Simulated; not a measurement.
# A two-dimensional sheet of HfTe₂ of the 1T type: a line through an energy map

Aim: follow the energy of a two-dimensional sheet of HfTe₂ of the 1T type (3 atoms in the cell) along one coordinate, lattice constant a of the sheet (both vectors scaled alike), with the other held at thickness: height of Te2 above Te3, all heights scaled alike = 3.217 Å.

Method: DFT PBE+D3(BJ), scalar-relativistic, plane waves, PAW.

20 further runs of the same task are left out: 20 set aside as unsound or not needed. Runs told in other sessions of the task aren't counted.

### Step 1. The structure to begin with

Symmetry: P-3m1, No. 164, trigonal system. The conventional cell has a = 3.592 Å, b = 3.592 Å, c = 32.000 Å, α = 90.00°, β = 90.00°, γ = 120.00°. Hf (site symmetry -3m) is surrounded by 6 Te at 2.62 Å. Te (site symmetry 3m) is surrounded by 3 Hf at 2.62 Å.

Coordinates:

```cif
data_structure
_symmetry_space_group_name_H-M 'P-3m1'
_symmetry_Int_Tables_number 164
_cell_length_a 3.5920
_cell_length_b 3.5920
_cell_length_c 32.0000
_cell_angle_alpha 90.000
_cell_angle_beta 90.000
_cell_angle_gamma 120.000
_cell_volume 357.56
loop_
_atom_site_label
_atom_site_type_symbol
_atom_site_symmetry_multiplicity
_atom_site_Wyckoff_symbol
_atom_site_fract_x
_atom_site_fract_y
_atom_site_fract_z
_atom_site_occupancy
Hf1 Hf 1 b 0.00000 0.00000 0.50000 1
Te1 Te 2 d 0.33333 0.66667 0.55027 1
```

This is the geometry of the first run shown, built on a cell relaxed beforehand with the same method.

### Step 2. What is varied

Atoms count from 1 in the order of the input.

The lattice constant and the thickness of a sheet are varied, nothing relaxed.

- lattice constant a of the sheet (both vectors scaled alike): 7 values from 3.592 to 4.217 Å
- thickness: height of Te2 above Te3, all heights scaled alike: 7 values from 3.217 to 3.963 Å

Nothing else is relaxed. Points are written as (first, second).

### Step 3. Grid point (3.592 Å, 3.217 Å)

Along c the cell is not periodic, so the sheet has no images above or below.

Input file input.yaml:

```yaml
crystal:
  lattice:
    - [3.592, 0.0, 0.0]
    - [-1.796, 3.1107632504, 0.0]
    - [0.0, 0.0, 32.0]
  atoms:
    - { symbol: Hf, position: [0.0, 0.0, 0.5] }
    - { symbol: Te, position: [0.3333333333, 0.6666666667, 0.550265625] }
    - { symbol: Te, position: [0.6666666667, 0.3333333333, 0.449734375] }
  periodic: [true, true, false]
basis:
  ecutwfc: 420
kpoints:
  mp_grid: { grid: [12, 12, 1] }
hamiltonian:
  xc: pbe
  pseudopotentials: { kind: paw, paw: { folder: soft_1 } }
  dispersion: d3bj
scf:
  occupations: { method: gaussian, width: 0.1 }
output:
  forces: true
  stress: true
  eigenvalues: true
```

The run is started by

```
$ dft run input.yaml --threads 1 --pin off --max-ram 3072MiB --backend cpu --events-out ev --progress --plain --runs-dir out
```

Standard output, shortened:

```text
Warning: RAYON_NUM_THREADS=1 ignored (pool sized by the plan → 1); use --threads N
[...]
Pseudopotentials: kind: paw
Pseudopotential: Hf, paw, valence charge 26, recommended cutoff 420 eV (normal), <dir>
Pseudopotential: Te, paw, valence charge 16, recommended cutoff 420 eV (normal), <dir>
Functional definition: PBE
[...]
Crystal: 3 atoms, lattice volume = 357.564 Å³
Basis set: ecut = 420 eV, 6899 PW (Γ), exchange–correlation on 50×50×432 points (8 copies of the dense FFT grid, shifted against one another)
Bands: 35, of which v1, the nominal top of the filled ones, is band 29 counted from 1 (28 counted from 0)
Symmetry: 12 space group operations
Space group: P-3m1 (ITA 164), of the structure as read, at distance tolerance 7.1e-5 Å
k-points: 19 of 144
[...]
SCF iter   1: F=—  HF=-29684.366718 eV  |F-HF|=—  |Δ(HF+E_count)|=         —  Δρ=1.36e-2  dr2=2.25e0  ethr=3.10e-3  ⟨swp⟩=16.2  Hψ=4777  notcnv=0
[...]
SCF iter   8: F=-29683.947660 eV  HF=-29683.947660 eV  |F-HF|=6.01e-8  |Δ(HF+E_count)|=   1.89e-6  Δρ=4.02e-6  dr2=5.63e-8  ethr=1.72e-10  ⟨swp⟩=21.9  Hψ=5267  notcnv=0
[...]
SCF converged after 8 iterations
Free energy (F): -29683.947660 eV
[...]
E sigma→0 (E₀):  -29683.944710 eV
Entropy (-TS):   -0.005901 eV (-1.967 meV/atom)
Fermi energy:    -4.655331 eV
[...]
--- Forces (eV/Å), atoms counted from 1 ---
  atom   1  Hf    -0.00000000     0.00000000     0.00000000
  atom   2  Te     0.00000000    -0.00000000     4.53416778
  atom   3  Te    -0.00000000     0.00000000    -4.53416778
[...]
--- 2D stress c σ (N/m, compression-positive) ---
       18.387128       0.000000       0.000000
        0.000000      18.387128       0.000000
        0.000000       0.000000       0.000000
  P = ½ c Tr σ = 18.3871 N/m
--- Band table (eV; the first three rows and the last of 19) ---
[...]
  ° read free of the cell's end (the report's vacuum.weakly_bound_levels)
```

Wall time 17 s (1 thread of Arm Neoverse V2, shared host); peak memory 0.59 GiB.

From the log: work function 4.66 eV.

### Step 4. Grid point (3.697 Å, 3.217 Å)

Changes to input.yaml since step 3:

```diff
@@ -2,4 +2,4 @@
   lattice:
-    - [3.592, 0.0, 0.0]
-    - [-1.796, 3.1107632504, 0.0]
+    - [3.697, 0.0, 0.0]
+    - [-1.8485, 3.2016959178, 0.0]
     - [0.0, 0.0, 32.0]
@@ -24 +24,5 @@
   eigenvalues: true
+  write_density: true
+  write_potential: true
+  elf: true
+  volumetric_format: npy
```

The run is started by

```
$ dft run input.yaml --threads 1 --pin off --max-ram 3072MiB --backend cpu --events-out ev --progress --plain --runs-dir out
```

Standard output, shortened:

```text
Warning: RAYON_NUM_THREADS=1 ignored (pool sized by the plan → 1); use --threads N
[...]
Pseudopotentials: kind: paw
Pseudopotential: Hf, paw, valence charge 26, recommended cutoff 420 eV (normal), <dir>
Pseudopotential: Te, paw, valence charge 16, recommended cutoff 420 eV (normal), <dir>
Functional definition: PBE
[...]
Crystal: 3 atoms, lattice volume = 378.773 Å³
Basis set: ecut = 420 eV, 7427 PW (Γ), exchange–correlation on 50×50×432 points (8 copies of the dense FFT grid, shifted against one another)
Bands: 35, of which v1, the nominal top of the filled ones, is band 29 counted from 1 (28 counted from 0)
Symmetry: 12 space group operations
Space group: P-3m1 (ITA 164), of the structure as read, at distance tolerance 7.2e-5 Å
k-points: 19 of 144
[...]
SCF iter   1: F=—  HF=-29684.883663 eV  |F-HF|=—  |Δ(HF+E_count)|=         —  Δρ=1.28e-2  dr2=1.54e0  ethr=2.51e-3  ⟨swp⟩=1.2  Hψ=5249  notcnv=0
[...]
SCF iter   8: F=-29684.591914 eV  HF=-29684.591914 eV  |F-HF|=7.34e-8  |Δ(HF+E_count)|=   1.18e-6  Δρ=1.48e-6  dr2=5.12e-9  ethr=1.72e-10  ⟨swp⟩=29.2  Hψ=7947  notcnv=0
[...]
WARN: The input density's exchange-correlation potential varies sharply where the density is thin. Do not read a vacuum level from v_tot or v_xc, or from such a field of the output density. On a cell that repeats whose density bears no net charge and no dipole along the vacuum's axis use [...]
SCF converged after 8 iterations
Free energy (F): -29684.591914 eV
[...]
E sigma→0 (E₀):  -29684.589615 eV
Entropy (-TS):   -0.004599 eV (-1.533 meV/atom)
Fermi energy:    -4.646505 eV
[...]
--- Forces (eV/Å), atoms counted from 1 ---
  atom   1  Hf    -0.00000000     0.00000000     0.00000000
  atom   2  Te     0.00000000    -0.00000000     3.53475200
  atom   3  Te    -0.00000000     0.00000000    -3.53475200
[...]
--- 2D stress c σ (N/m, compression-positive) ---
       12.868039       0.000000       0.000000
        0.000000      12.868039       0.000000
        0.000000       0.000000       0.000000
  P = ½ c Tr σ = 12.8680 N/m
--- Band table (eV; the first three rows and the last of 19) ---
[...]
  ° read free of the cell's end (the report's vacuum.weakly_bound_levels)
```

Wall time 24 s (1 thread of Arm Neoverse V2, shared host); peak memory 0.6 GiB.

Read from this run: work function 4.65 eV.

Plane-averaged electrostatic potential energy of an electron across the slab, counted from the Fermi level:

z (Å), V (eV) and a bar:
```
     8.59       4.65 ##############################
     8.89       4.65 ##############################
     9.19       4.65 ##############################
     9.48       4.65 ##############################
     9.78       4.65 ##############################
    10.07       4.65 ##############################
    10.37       4.65 ##############################
    10.67       4.64 ##############################
    10.96       4.64 ##############################
    11.26       4.64 ##############################
    11.56       4.63 ##############################
    11.85       4.60 ##############################
    12.15       4.54 ##############################
    12.44       4.40 #############################
    12.74       4.07 #############################
    13.04       3.32 ###########################
    13.33       1.58 #######################
    13.63      -2.60 ##############
    13.93      -5.85 #######
    14.22      -5.77 #######
    14.52      -6.23 ######
    14.81      -8.08 ##
    15.11      -8.21 #
    15.41      -7.92 ##
    15.70      -8.82 
    16.30      -8.82 
    16.59      -7.92 ##
    16.89      -8.21 #
    17.19      -8.08 ##
    17.48      -6.23 ######
    17.78      -5.77 #######
    18.07      -5.85 #######
    18.37      -2.60 ##############
    18.67       1.58 #######################
    18.96       3.32 ###########################
    19.26       4.07 #############################
    19.56       4.40 #############################
    19.85       4.54 ##############################
    20.15       4.60 ##############################
    20.44       4.63 ##############################
    20.74       4.64 ##############################
    21.04       4.64 ##############################
    21.33       4.64 ##############################
    21.63       4.65 ##############################
    21.93       4.65 ##############################
    22.22       4.65 ##############################
    22.52       4.65 ##############################
    22.81       4.65 ##############################
    23.11       4.65 ##############################
    23.41       4.65 ##############################
```

Density in a lattice plane of the grid's cell (edges 3.70 and 32.00 Å, at 0.000 of the third edge), which holds Hf.

Ten even steps from ' ' (0.00 e/Å³) to '@' (59.59 e/Å³):
```
            
            
            
            
            
            
            
            
            
@@..      ..
            
            
            
            
            
            
            
            
            
            
```
Columns run along the first of these edges and rows up along the second, over one cell in 6 and 20 even steps from the bottom left corner. Atoms in the plane (fractional): Hf at (0.00, 0.50).

ELF in the same plane.

Ten even steps from '0' (0.00) to '9' (0.84):
```
000000
000000
000000
000000
000000
000000
000000
003630
147674
981318
147674
003630
000000
000000
000000
000000
000000
000000
000000
000000
```
Columns run along the first of these edges and rows up along the second, over one cell in 6 and 20 even steps from the bottom left corner. Atoms in the plane (fractional): Hf at (0.00, 0.50).

Both are smooth fields of the valence electrons: close to the nuclei they are not physical.

The highest ELF values outside the cores: 0.84 beside Te, off the lines to its neighbours, 1.4 Å from Te.

### Step 5. Point (3.801 Å, 3.217 Å)

Changes to input.yaml since step 4:

```diff
@@ -2,4 +2,4 @@
   lattice:
-    - [3.697, 0.0, 0.0]
-    - [-1.8485, 3.2016959178, 0.0]
+    - [3.801, 0.0, 0.0]
+    - [-1.9005, 3.2917625598, 0.0]
     - [0.0, 0.0, 32.0]
@@ -24,5 +24 @@
   eigenvalues: true
-  write_density: true
-  write_potential: true
-  elf: true
-  volumetric_format: npy
```

The run is started by

```
$ dft run input.yaml --threads 1 --pin off --max-ram 3072MiB --backend cpu --events-out ev --progress --plain --runs-dir out
```

Standard output, shortened:

```text
Warning: RAYON_NUM_THREADS=1 ignored (pool sized by the plan → 1); use --threads N
[...]
Pseudopotentials: kind: paw
Pseudopotential: Hf, paw, valence charge 26, recommended cutoff 420 eV (normal), <dir>
Pseudopotential: Te, paw, valence charge 16, recommended cutoff 420 eV (normal), <dir>
Functional definition: PBE
[...]
Crystal: 3 atoms, lattice volume = 400.384 Å³
Basis set: ecut = 420 eV, 7811 PW (Γ), exchange–correlation on 54×54×432 points (8 copies of the dense FFT grid, shifted against one another)
Bands: 35, of which v1, the nominal top of the filled ones, is band 29 counted from 1 (28 counted from 0)
Symmetry: 12 space group operations
Space group: P-3m1 (ITA 164), of the structure as read, at distance tolerance 7.4e-5 Å
k-points: 19 of 144
[...]
SCF iter   1: F=—  HF=-29685.266022 eV  |F-HF|=—  |Δ(HF+E_count)|=         —  Δρ=1.27e-2  dr2=1.14e0  ethr=1.85e-3  ⟨swp⟩=1.2  Hψ=5131  notcnv=0
[...]
SCF iter   8: F=-29685.037029 eV  HF=-29685.037029 eV  |F-HF|=4.59e-8  |Δ(HF+E_count)|=   2.01e-6  Δρ=1.76e-6  dr2=1.18e-8  ethr=1.72e-10  ⟨swp⟩=21.4  Hψ=4756  notcnv=0
[...]
SCF converged after 8 iterations
Free energy (F): -29685.037029 eV
[...]
E sigma→0 (E₀):  -29685.033808 eV
Entropy (-TS):   -0.006443 eV (-2.148 meV/atom)
Fermi energy:    -4.661416 eV
[...]
--- Forces (eV/Å), atoms counted from 1 ---
  atom   1  Hf     0.00000000    -0.00000000     0.00000000
  atom   2  Te     0.00000000    -0.00000000     2.65376501
  atom   3  Te    -0.00000000     0.00000000    -2.65376501
[...]
--- 2D stress c σ (N/m, compression-positive) ---
        8.490232      -0.000000       0.000000
        0.000000       8.490232       0.000000
        0.000000       0.000000       0.000000
  P = ½ c Tr σ = 8.4902 N/m
--- Band table (eV; the first three rows and the last of 19) ---
[...]
  ° read free of the cell's end (the report's vacuum.weakly_bound_levels)
```

It took 19 s on 1 thread of Arm Neoverse V2, shared host; peak memory 0.63 GiB.

This gives work function 4.66 eV.

### Step 6. Grid point (3.905 Å, 3.217 Å)

Changes to input.yaml since step 5:

```diff
@@ -2,4 +2,4 @@
   lattice:
-    - [3.801, 0.0, 0.0]
-    - [-1.9005, 3.2917625598, 0.0]
+    - [3.905, 0.0, 0.0]
+    - [-1.9525, 3.3818292018, 0.0]
     - [0.0, 0.0, 32.0]
```

The run is started by

```
$ dft run input.yaml --threads 1 --pin off --max-ram 3072MiB --backend cpu --events-out ev --progress --plain --runs-dir out
```

Standard output, shortened:

```text
Warning: RAYON_NUM_THREADS=1 ignored (pool sized by the plan → 1); use --threads N
[...]
Pseudopotentials: kind: paw
Pseudopotential: Hf, paw, valence charge 26, recommended cutoff 420 eV (normal), <dir>
Pseudopotential: Te, paw, valence charge 16, recommended cutoff 420 eV (normal), <dir>
Functional definition: PBE
[...]
Crystal: 3 atoms, lattice volume = 422.593 Å³
Basis set: ecut = 420 eV, 8399 PW (Γ), exchange–correlation on 54×54×432 points (8 copies of the dense FFT grid, shifted against one another)
Bands: 35, of which v1, the nominal top of the filled ones, is band 29 counted from 1 (28 counted from 0)
Symmetry: 12 space group operations
Space group: P-3m1 (ITA 164), of the structure as read, at distance tolerance 7.5e-5 Å
k-points: 19 of 144
[...]
SCF iter   1: F=—  HF=-29685.537949 eV  |F-HF|=—  |Δ(HF+E_count)|=         —  Δρ=1.29e-2  dr2=9.96e-1  ethr=1.67e-3  ⟨swp⟩=1.4  Hψ=5113  notcnv=0
[...]
SCF iter   8: F=-29685.323809 eV  HF=-29685.323809 eV  |F-HF|=3.16e-7  |Δ(HF+E_count)|=   8.06e-6  Δρ=4.25e-6  dr2=3.20e-8  ethr=1.72e-10  ⟨swp⟩=18.8  Hψ=5050  notcnv=0
[...]
SCF converged after 8 iterations
Free energy (F): -29685.323809 eV
[...]
E sigma→0 (E₀):  -29685.322368 eV
Entropy (-TS):   -0.002882 eV (-0.961 meV/atom)
Fermi energy:    -4.688304 eV
[...]
--- Forces (eV/Å), atoms counted from 1 ---
  atom   1  Hf     0.00000000    -0.00000000     0.00000000
  atom   2  Te     0.00000000    -0.00000000     1.91141234
  atom   3  Te    -0.00000000     0.00000000    -1.91141234
[...]
--- 2D stress c σ (N/m, compression-positive) ---
        4.829349       0.000000       0.000000
        0.000000       4.829349       0.000000
        0.000000       0.000000       0.000000
  P = ½ c Tr σ = 4.8293 N/m
--- Band table (eV; the first three rows and the last of 19) ---
[...]
  ° read free of the cell's end (the report's vacuum.weakly_bound_levels)
```

It took 21 s on 1 thread of Arm Neoverse V2, shared host; peak memory 0.64 GiB.

This gives work function 4.69 eV.

### Step 7. Grid point (4.217 Å, 3.217 Å)

Changes to input.yaml since step 6:

```diff
@@ -2,4 +2,4 @@
   lattice:
-    - [3.905, 0.0, 0.0]
-    - [-1.9525, 3.3818292018, 0.0]
+    - [4.217, 0.0, 0.0]
+    - [-2.1085, 3.6520291278, 0.0]
     - [0.0, 0.0, 32.0]
```

The run is started by

```
$ dft run input.yaml --threads 1 --pin off --max-ram 3072MiB --backend cpu --events-out ev --progress --plain --runs-dir out
```

Standard output, shortened:

```text
Warning: RAYON_NUM_THREADS=1 ignored (pool sized by the plan → 1); use --threads N
[...]
Pseudopotentials: kind: paw
Pseudopotential: Hf, paw, valence charge 26, recommended cutoff 420 eV (normal), <dir>
Pseudopotential: Te, paw, valence charge 16, recommended cutoff 420 eV (normal), <dir>
Functional definition: PBE
[...]
Crystal: 3 atoms, lattice volume = 492.819 Å³
Basis set: ecut = 420 eV, 9581 PW (Γ), exchange–correlation on 60×60×432 points (8 copies of the dense FFT grid, shifted against one another)
Bands: 35, of which v1, the nominal top of the filled ones, is band 29 counted from 1 (28 counted from 0)
Symmetry: 12 space group operations
Space group: P-3m1 (ITA 164), of the structure as read, at distance tolerance 7.9e-5 Å
k-points: 19 of 144
[...]
SCF iter   1: F=—  HF=-29685.807032 eV  |F-HF|=—  |Δ(HF+E_count)|=         —  Δρ=1.43e-2  dr2=1.72e0  ethr=2.98e-3  ⟨swp⟩=1.5  Hψ=4715  notcnv=0
[...]
SCF iter   9: F=-29685.408272 eV  HF=-29685.408272 eV  |F-HF|=5.94e-8  |Δ(HF+E_count)|=   9.61e-8  Δρ=4.08e-6  dr2=8.06e-8  ethr=1.72e-10  ⟨swp⟩=16.3  Hψ=4587  notcnv=0
[...]
SCF converged after 9 iterations
Free energy (F): -29685.408272 eV
[...]
E sigma→0 (E₀):  -29685.408262 eV
Entropy (-TS):   -0.000021 eV (-0.007 meV/atom)
Fermi energy:    -4.901000 eV
[...]
--- Forces (eV/Å), atoms counted from 1 ---
  atom   1  Hf     0.00000000     0.00000000     0.00000000
  atom   2  Te     0.00000000    -0.00000000     0.30617131
  atom   3  Te    -0.00000000     0.00000000    -0.30617131
[...]
--- 2D stress c σ (N/m, compression-positive) ---
       -2.729642       0.000000       0.000000
        0.000000      -2.729642       0.000000
        0.000000       0.000000       0.000000
  P = ½ c Tr σ = -2.7296 N/m
--- Band table (eV; the first three rows and the last of 19) ---
[...]
  ° read free of the cell's end (the report's vacuum.weakly_bound_levels)
```

It took 23 s on 1 thread of Arm Neoverse V2, shared host; peak memory 0.7 GiB.

This gives gap on the mesh 0.44 eV (a mesh can miss band crossings, so it may be none).

### Step 8. Results

| lattice constant a of the sheet (both vectors scaled alike) (Å) | step | energy (meV/atom) | slope (meV/atom per Å) | band gap on the k-mesh (eV) |
| --- | --- | --- | --- | --- |
| 3.592 | 3 | 514 | −2380 | 0.00 |
| 3.697 | 4 | 299 | −1714 | 0.00 |
| 3.801 | 5 | 151 | −1163 | 0.00 |
| 3.905 | 6 | 55 | −680 | 0.00 |
| 4.009 | – | 8 | −255 | 0.00 |
| 4.113 | – | 0 | 102 | 0.25 |
| 4.217 | 7 | 27 | 415 | 0.44 |

Energies count from the lowest point of the line. Rows without a step come from runs not printed here or follow by symmetry. Slopes come from the forces (and the stress, where the cell changes), not from differences of energies.

What this shows: Of the points computed the energy is lowest at 4.113 Å. Energies and slopes round the minimum, fitted together, put the minimum at 4.0823 Å, with a curvature of about 3400 meV/atom per Å². The highest point computed, at 3.592 Å, lies 514 meV/atom above the lowest. The gap on the mesh reads zero on part of the line; semilocal functionals close small gaps early. This is one cut through a surface in two coordinates; the map's lowest point lies off it. The gap on the mesh closes on part of the grid. These runs have no spin-orbit coupling; with Hf, Te it would split and shift bands.
